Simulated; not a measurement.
Elements on the sites of an ideal fcc lattice, at a guessed lattice constant:

```xyz
20
Lattice="-6.5114 4.3409 2.1705 6.5114 4.3409 -2.1705 -2.1705 -4.3409 -6.5114" Properties=species:S:1:pos:R:3 pbc="T T T"
In   -2.1705    2.1705   -4.3409
In    0.0000    4.3409   -4.3409
Au    0.0000   -2.1705   -6.5114
Au    2.1705    0.0000   -6.5114
Au    0.0000    2.1705   -6.5114
Au   -2.1705   -2.1705   -4.3409
Au    0.0000    0.0000   -4.3409
Au    2.1705    2.1705   -4.3409
Au   -4.3409    0.0000   -4.3409
Au   -2.1705    0.0000   -2.1705
Au    0.0000    2.1705   -2.1705
Au    2.1705    4.3409   -2.1705
Au    0.0000    0.0000    0.0000
Au   -4.3409    2.1705   -2.1705
Au   -2.1705    4.3409   -2.1705
Au    0.0000    6.5114   -2.1705
Au    0.0000    4.3409    0.0000
Au   -2.1705    6.5114    0.0000
Bi   -2.1705    2.1705    0.0000
Bi   -4.3409    4.3409    0.0000
```

Cell and atoms were relaxed without symmetry on coarser meshes and computed once more. Level of theory: DFT PBEsol, scalar-relativistic, plane waves, PAW.

Plane waves to 420 eV, a k mesh through Γ of 5×5×5 on the computed 20-atom cell and Gaussian smearing (0.10 eV); no spin polarisation.

The relaxation ran on 2×2×2 (shifted) and then 3×4×3 k points with a smearing of 0.1 eV, from sites shaken by 0.02 Å.

Q: What does the relaxation give?

A: A volume of 18.68 Å³/atom and no gap on the mesh. It lies 0.02 eV/atom below the elements' standard states (static lattices, no corrections for gases). The atoms leave their sites by 0.23 Å (root mean square) and 0.41 Å at most, and the cell stretches by up to 6.0 % at fixed volume.

```
In Au Bi
1.0
    -6.35541    4.25272    1.92625
     6.50096    4.53791   -2.10126
    -2.18671   -4.30863   -5.86471
In Au Bi
2 16 2
Direct
  0.63895 0.51198 0.67768
  0.71260 0.93994 0.62412
  0.09341 0.38236 0.90777
  0.09484 0.67662 0.78222
  0.54186 0.83752 0.89501
  0.12525 0.04780 0.70139
  0.22630 0.40411 0.60040
  0.25671 0.77530 0.51957
  0.58409 0.20724 0.79362
  0.25814 0.06956 0.39403
  0.38754 0.51416 0.33217
  0.40107 0.81660 0.20820
  0.96402 0.93776 0.96962
  0.76746 0.24468 0.50817
  0.80969 0.61441 0.40678
  0.83495 0.93586 0.29166
  0.51661 0.51606 0.01013
  0.95048 0.63532 0.09359
  0.42849 0.15929 0.11275
  0.92305 0.29263 0.18904
```

The final mesh leaves forces up to 0.07 eV/Å and stresses up to 0.4 GPa: the relaxation ran on a coarser mesh, so the cell's shape, its bonds and its energy belong partly to that mesh.

Spin-orbit coupling is left out, which matters for the bands of heavy elements.

Cost: 2 runs of about 13 core-minutes in all (earlier runs that led there not counted), on Intel Xeon Platinum 8175M (Skylake/Cascade Lake) (shared hosts).